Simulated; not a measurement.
Relaxed sheet of ZnS (a trial structure of the antiPbO type):

```
CELL_PARAMETERS angstrom
3.94552 0.00000 0.00000
0.00000 3.94552 0.00000
0.00000 0.00000 30.00000
ATOMIC_POSITIONS crystal
Zn 0.00000 0.00000 0.50000
Zn 0.50000 0.50000 0.50000
S 0.00000 0.50000 0.54534
S 0.50000 0.00000 0.45466
```

Level of theory: DFT PBE+D3(BJ), scalar-relativistic, plane waves, PAW. Settings: cutoff 420 eV, Γ-centred mesh 6×6×1 on the computed 4-atom cell, Gaussian smearing of 0.02 eV; no spin polarisation. The sheet is isolated along c (Coulomb cut-off).

Atoms relax at each strain; stress is positive in compression. Unstrained: gap 2.92 eV, thickness 2.720 Å.

Problem. How does it respond to strain along x (y held) of -2, +2, +5 %?

Solution.
```csv
strain (%),ΔE (meV/cell),σxx (N/m),σyy (N/m),gap,thickness (Å)
-2,8.9,0.94,0.14,2.97 eV,2.758
+2,8.0,-0.81,-0.11,2.74 eV,2.681
+5,46.1,-1.75,-0.28,2.47 eV,2.617
```

Time and hardware: 4 of the runs behind this (inputs of 4 atoms) took 10 to 49 s of wall time each, on 2 threads of Arm Neoverse V1 or Arm Neoverse V2. The hosts were shared, and the program was a development build.
